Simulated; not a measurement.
Relaxation: TlHS₂

The input file (plane waves):

```yaml
crystal:
  lattice:
    - [1.87743734, 3.22121398, -0.01080643]
    - [-1.76292936, 3.1551025, 0.002627]
    - [-1.82650825, 1.02072869, 6.94243505]
  atoms:
    - { symbol: H, position: [0.973495, 0.000906, 0.005055] }
    - { symbol: S, position: [0.257024, 0.492791, 0.809296] }
    - { symbol: S, position: [0.747198, 0.528111, 0.203522] }
    - { symbol: Tl, position: [0.482069, 0.003816, 0.505596] }
kpoints:
  mp_grid: { grid: [6, 6, 3], shift: [0.0, 0.5, 0.5] }
magnetization:
  noncollinear: true
  spin_orbit: true
scf:
  occupations: { method: fermi_dirac }
  lower_state_search: "off"
hamiltonian:
  pseudopotentials: { kind: paw_fr }
  xc: pbe
basis:
  ecutwfc: 420
  fft_grid_basis: typed
relax:
  max_steps: 60
  cell: { p_target: 20.0 }
output:
  forces: true
  stress: true
  eigenvalues: true
  bader: true
  populations: true
  elf: true
  write_potential: true
  volumetric_format: npy
  dos:
    e_range: [-12, 8]
    de: 0.05
    projected: { site_lists: { H: [H], S: [S], Tl: [Tl] } }
    method: { smearing: { sigma: 0.1, scheme: gaussian } }
checkpoint:
  read: saved_state
```

Run with:

```bash
dft run input.yaml --threads 2 --pin off --max-ram 2560MiB --backend cpu --events-out ev --progress --plain --runs-dir out
```

Origin of the cell: a known structure type with other elements, at an estimated volume, so it need not be a known compound.

The smearing width isn't typed, so it takes its default of 0.1 eV.

The saved state is a converged single point of the same cell.

Steps («new basis» is an SCF on plane waves selected anew at the same cell):

```json
{"step": "1", "ΔH (meV/atom)": "0.0", "max force component (eV/Å)": "0.463", "P (GPa)": "-6.61", "volume (Å³)": "80.48", "SCF iterations": "6", "step was": "accepted"}
{"step": "2", "ΔH (meV/atom)": "-373.0", "max force component (eV/Å)": "0.495", "P (GPa)": "-2.46", "volume (Å³)": "71.43", "SCF iterations": "7", "step was": "accepted"}
{"step": "3", "ΔH (meV/atom)": "-623.4", "max force component (eV/Å)": "0.616", "P (GPa)": "4.76", "volume (Å³)": "64.34", "SCF iterations": "7", "step was": "accepted"}
{"step": "4", "ΔH (meV/atom)": "-767.1", "max force component (eV/Å)": "0.776", "P (GPa)": "13.85", "volume (Å³)": "59.15", "SCF iterations": "7", "step was": "accepted"}
{"step": "5", "ΔH (meV/atom)": "-897.1", "max force component (eV/Å)": "1.092", "P (GPa)": "22.01", "volume (Å³)": "55.93", "SCF iterations": "6", "step was": "accepted"}
{"step": "6", "ΔH (meV/atom)": "-1017.1", "max force component (eV/Å)": "0.950", "P (GPa)": "26.27", "volume (Å³)": "55.24", "SCF iterations": "7", "step was": "accepted"}
{"step": "7", "ΔH (meV/atom)": "-1012.7", "max force component (eV/Å)": "3.145", "P (GPa)": "30.62", "volume (Å³)": "56.46", "SCF iterations": "7", "step was": "rejected"}
{"step": "8", "ΔH (meV/atom)": "-1067.8", "max force component (eV/Å)": "0.882", "P (GPa)": "21.72", "volume (Å³)": "57.26", "SCF iterations": "10", "step was": "accepted"}
{"step": "9", "ΔH (meV/atom)": "-1111.8", "max force component (eV/Å)": "0.385", "P (GPa)": "20.81", "volume (Å³)": "58.74", "SCF iterations": "6", "step was": "accepted"}
{"step": "10", "ΔH (meV/atom)": "-1144.5", "max force component (eV/Å)": "0.429", "P (GPa)": "19.95", "volume (Å³)": "59.45", "SCF iterations": "6", "step was": "accepted"}
{"step": "11", "ΔH (meV/atom)": "-1177.4", "max force component (eV/Å)": "0.524", "P (GPa)": "19.11", "volume (Å³)": "59.35", "SCF iterations": "6", "step was": "accepted"}
{"step": "12", "ΔH (meV/atom)": "-1195.2", "max force component (eV/Å)": "0.350", "P (GPa)": "21.66", "volume (Å³)": "58.16", "SCF iterations": "7", "step was": "accepted"}
{"step": "13", "ΔH (meV/atom)": "-1198.3", "max force component (eV/Å)": "0.391", "P (GPa)": "19.12", "volume (Å³)": "58.97", "SCF iterations": "6", "step was": "accepted"}
{"step": "14", "ΔH (meV/atom)": "-1202.9", "max force component (eV/Å)": "0.246", "P (GPa)": "19.53", "volume (Å³)": "58.86", "SCF iterations": "6", "step was": "accepted"}
{"step": "15", "ΔH (meV/atom)": "-1204.1", "max force component (eV/Å)": "0.213", "P (GPa)": "20.75", "volume (Å³)": "58.02", "SCF iterations": "6", "step was": "accepted"}
{"step": "16", "ΔH (meV/atom)": "-1205.9", "max force component (eV/Å)": "0.125", "P (GPa)": "20.98", "volume (Å³)": "58.07", "SCF iterations": "5", "step was": "accepted"}
{"step": "17", "ΔH (meV/atom)": "-1206.7", "max force component (eV/Å)": "0.027", "P (GPa)": "19.98", "volume (Å³)": "58.61", "SCF iterations": "5", "step was": "accepted"}
{"step": "18", "ΔH (meV/atom)": "-1206.8", "max force component (eV/Å)": "0.023", "P (GPa)": "19.86", "volume (Å³)": "58.68", "SCF iterations": "5", "step was": "accepted"}
{"step": "19", "ΔH (meV/atom)": "-1207.1", "max force component (eV/Å)": "0.008", "P (GPa)": "20.02", "volume (Å³)": "58.79", "SCF iterations": "5", "step was": "accepted"}
{"step": "20", "ΔH (meV/atom)": "-1207.1", "max force component (eV/Å)": "0.020", "P (GPa)": "19.94", "volume (Å³)": "58.83", "SCF iterations": "5", "step was": "accepted"}
{"step": "21", "ΔH (meV/atom)": "-1207.1", "max force component (eV/Å)": "0.007", "P (GPa)": "19.99", "volume (Å³)": "58.82", "SCF iterations": "4", "step was": "accepted"}
{"step": "22", "ΔH (meV/atom)": "-1207.1", "max force component (eV/Å)": "0.001", "P (GPa)": "20.00", "volume (Å³)": "58.81", "SCF iterations": "5", "step was": "accepted"}
{"step": "23", "ΔH (meV/atom)": "-1206.6", "max force component (eV/Å)": "0.001", "P (GPa)": "20.00", "volume (Å³)": "58.81", "SCF iterations": "6", "step was": "new basis"}
```

Step 1, with forces in eV/Å:

```xyz
4
Lattice="1.877 3.221 -0.011 -1.763 3.155 0.003 -1.827 1.021 6.942" Properties=species:S:1:pos:R:3:forces:R:3 pbc="T T T" step=1
H     1.817    3.144    0.025   -0.057   -0.406   -0.041
S    -1.864    3.209    5.617   -0.168    0.273   -0.416
S     0.100    4.281    1.406    0.222    0.152    0.463
Tl   -0.025    2.081    3.505    0.003   -0.019   -0.006
```

Step 2, with forces in eV/Å:

```xyz
4
Lattice="1.814 3.112 -0.009 -1.701 3.047 -0.002 -1.754 0.981 6.602" Properties=species:S:1:pos:R:3:forces:R:3 pbc="T T T" step=2
H     1.753    3.016    0.022   -0.036   -0.495   -0.057
S    -1.801    3.109    5.329   -0.205    0.295   -0.359
S     0.112    4.140    1.349    0.212    0.171    0.414
Tl   -0.017    2.010    3.334    0.029    0.029    0.001
```

Step 3, with forces in eV/Å:

```xyz
4
Lattice="1.770 3.035 -0.007 -1.656 2.969 -0.010 -1.688 0.948 6.254" Properties=species:S:1:pos:R:3:forces:R:3 pbc="T T T" step=3
H     1.707    2.907    0.020    0.027   -0.616   -0.086
S    -1.750    3.042    5.028   -0.293    0.310   -0.069
S     0.130    4.045    1.294    0.189    0.175    0.145
Tl   -0.002    1.962    3.160    0.077    0.131    0.009
```

Step 4, with forces in eV/Å:

```xyz
4
Lattice="1.748 2.996 -0.003 -1.627 2.927 -0.024 -1.627 0.921 5.905" Properties=species:S:1:pos:R:3:forces:R:3 pbc="T T T" step=4
H     1.685    2.811    0.016    0.199   -0.776   -0.139
S    -1.718    3.016    4.742   -0.514    0.359    0.405
S     0.160    4.000    1.220    0.189    0.160   -0.257
Tl    0.024    1.947    2.987    0.126    0.257   -0.009
```

Step 5, with forces in eV/Å:

```xyz
4
Lattice="1.762 3.014 0.004 -1.607 2.924 -0.052 -1.555 0.889 5.562" Properties=species:S:1:pos:R:3:forces:R:3 pbc="T T T" step=5
H     1.740    2.674    0.003    0.810   -0.889   -0.349
S    -1.722    3.066    4.483   -1.092    0.441    0.831
S     0.230    4.038    1.125    0.108    0.147   -0.338
Tl    0.069    1.991    2.819    0.173    0.300   -0.145
```

Step 6, with forces in eV/Å:

```xyz
4
Lattice="1.795 3.063 0.008 -1.592 2.945 -0.075 -1.505 0.865 5.387" Properties=species:S:1:pos:R:3:forces:R:3 pbc="T T T" step=6
H     1.878    2.580   -0.020    0.803   -0.228   -0.575
S    -1.777    3.140    4.366   -0.950    0.385    0.707
S     0.290    4.106    1.070   -0.029   -0.424    0.233
Tl    0.100    2.048    2.734    0.176    0.267   -0.365
```

Step 8, with forces in eV/Å:

```xyz
4
Lattice="1.838 3.138 -0.008 -1.609 3.005 -0.087 -1.537 0.850 5.366" Properties=species:S:1:pos:R:3:forces:R:3 pbc="T T T" step=8
H     1.943    2.619   -0.049    0.746   -0.006   -0.626
S    -1.843    3.222    4.344   -0.882    0.254    0.586
S     0.318    4.157    1.067   -0.023   -0.400    0.380
Tl    0.111    2.099    2.705    0.159    0.153   -0.340
```

Step 9, with forces in eV/Å:

```xyz
4
Lattice="1.870 3.214 -0.031 -1.625 3.072 -0.109 -1.561 0.818 5.301" Properties=species:S:1:pos:R:3:forces:R:3 pbc="T T T" step=9
H     2.023    2.687   -0.105   -0.178    0.339   -0.087
S    -1.933    3.307    4.288    0.054   -0.107    0.015
S     0.340    4.173    1.057   -0.003   -0.254    0.385
Tl    0.124    2.137    2.646    0.127    0.022   -0.313
```

Step 10, with forces in eV/Å:

```xyz
4
Lattice="1.895 3.287 -0.055 -1.649 3.143 -0.164 -1.525 0.754 5.149" Properties=species:S:1:pos:R:3:forces:R:3 pbc="T T T" step=10
H     2.013    2.891   -0.149   -0.268    0.429    0.004
S    -1.946    3.306    4.128    0.053   -0.302    0.157
S     0.404    4.153    1.010    0.146   -0.033    0.059
Tl    0.176    2.107    2.551    0.069   -0.093   -0.220
```

Step 11, with forces in eV/Å:

```xyz
4
Lattice="1.904 3.330 -0.064 -1.663 3.188 -0.217 -1.452 0.700 5.018" Properties=species:S:1:pos:R:3:forces:R:3 pbc="T T T" step=11
H     1.951    3.112   -0.178    0.287    0.200   -0.258
S    -1.915    3.255    3.999   -0.521   -0.043    0.524
S     0.485    4.113    0.964    0.293   -0.054   -0.266
Tl    0.244    2.046    2.479   -0.059   -0.103    0.000
```

Step 12, with forces in eV/Å:

```xyz
4
Lattice="1.933 3.366 -0.072 -1.655 3.202 -0.314 -1.286 0.580 4.820" Properties=species:S:1:pos:R:3:forces:R:3 pbc="T T T" step=12
H     1.896    3.318   -0.151    0.133    0.040   -0.025
S    -1.826    3.147    3.775    0.172   -0.043    0.086
S     0.669    4.025    0.849   -0.079    0.068   -0.350
Tl    0.360    1.958    2.370   -0.226   -0.064    0.289
```

Step 13, with forces in eV/Å:

```xyz
4
Lattice="1.914 3.340 -0.066 -1.679 3.201 -0.285 -1.340 0.628 4.906" Properties=species:S:1:pos:R:3:forces:R:3 pbc="T T T" step=13
H     1.927    3.304   -0.181    0.286   -0.153   -0.125
S    -1.868    3.159    3.878   -0.391    0.280    0.318
S     0.579    4.034    0.893    0.223   -0.082   -0.307
Tl    0.306    1.959    2.429   -0.117   -0.045    0.114
```

Step 14, with forces in eV/Å:

```xyz
4
Lattice="1.891 3.264 -0.048 -1.704 3.154 -0.301 -1.285 0.623 4.979" Properties=species:S:1:pos:R:3:forces:R:3 pbc="T T T" step=14
H     1.907    3.232   -0.130   -0.123    0.066    0.065
S    -1.869    3.125    3.936    0.246   -0.100   -0.136
S     0.613    3.935    0.868   -0.191    0.070    0.124
Tl    0.295    1.920    2.485    0.069   -0.036   -0.053
```

Step 15, with forces in eV/Å:

```xyz
4
Lattice="1.907 3.272 -0.030 -1.701 3.152 -0.337 -1.184 0.597 4.872" Properties=species:S:1:pos:R:3:forces:R:3 pbc="T T T" step=15
H     1.911    3.244   -0.065    0.015   -0.003    0.016
S    -1.742    3.085    3.792   -0.213    0.085    0.062
S     0.644    3.939    0.833    0.119   -0.039   -0.052
Tl    0.330    1.923    2.443    0.078   -0.044   -0.026
```

Step 16, with forces in eV/Å:

```xyz
4
Lattice="1.901 3.263 -0.018 -1.742 3.170 -0.347 -1.168 0.614 4.815" Properties=species:S:1:pos:R:3:forces:R:3 pbc="T T T" step=16
H     1.901    3.237   -0.049    0.016   -0.007    0.025
S    -1.764    3.111    3.740   -0.125    0.052    0.044
S     0.636    3.941    0.824    0.051   -0.011   -0.029
Tl    0.338    1.924    2.421    0.058   -0.033   -0.039
```

Step 17, with forces in eV/Å:

```xyz
4
Lattice="1.900 3.271 -0.015 -1.758 3.187 -0.349 -1.167 0.624 4.819" Properties=species:S:1:pos:R:3:forces:R:3 pbc="T T T" step=17
H     1.898    3.246   -0.043    0.027   -0.019   -0.008
S    -1.788    3.138    3.743   -0.020    0.016   -0.004
S     0.635    3.954    0.829   -0.022    0.016    0.005
Tl    0.347    1.928    2.418    0.014   -0.014    0.006
```

Step 18, with forces in eV/Å:

```xyz
4
Lattice="1.894 3.268 -0.011 -1.765 3.192 -0.350 -1.161 0.632 4.823" Properties=species:S:1:pos:R:3:forces:R:3 pbc="T T T" step=18
H     1.895    3.241   -0.040    0.020   -0.017   -0.013
S    -1.790    3.147    3.747   -0.022    0.021   -0.001
S     0.626    3.956    0.833   -0.009    0.004    0.023
Tl    0.348    1.929    2.423    0.011   -0.008   -0.010
```

Step 20, with forces in eV/Å:

```xyz
4
Lattice="1.880 3.259 0.004 -1.774 3.196 -0.347 -1.139 0.656 4.844" Properties=species:S:1:pos:R:3:forces:R:3 pbc="T T T" step=20
H     1.888    3.224   -0.042    0.009   -0.004   -0.004
S    -1.786    3.173    3.769   -0.020    0.010    0.009
S     0.606    3.965    0.869    0.013   -0.006   -0.008
Tl    0.360    1.934    2.437   -0.002    0.000    0.003
```

Step 23, with forces in eV/Å:

```xyz
4
Lattice="1.880 3.258 0.004 -1.774 3.196 -0.349 -1.137 0.654 4.842" Properties=species:S:1:pos:R:3:forces:R:3 pbc="T T T" step=23
H     1.888    3.224   -0.041   -0.001    0.000    0.001
S    -1.785    3.170    3.766    0.001   -0.001   -0.001
S     0.608    3.962    0.866    0.000    0.000    0.001
Tl    0.361    1.933    2.437   -0.001    0.000   -0.001
```

| Property | Result |
| --- | --- |
| Enthalpy lowered by | 1206.6 meV/atom |
| Volume change | -26.92 % |
| Final pressure | 20.00 GPa |
| Relaxation steps listed | 23 |
| Gap on the mesh | none (metal) |

Caveats: the k mesh is coarse if the cell is a metal.

Time: 9.7 min on 2 threads of AMD EPYC 7R43 64-Core Processor (Zen 3), with other jobs on the host, peak memory 0.69 GiB, from a saved density.
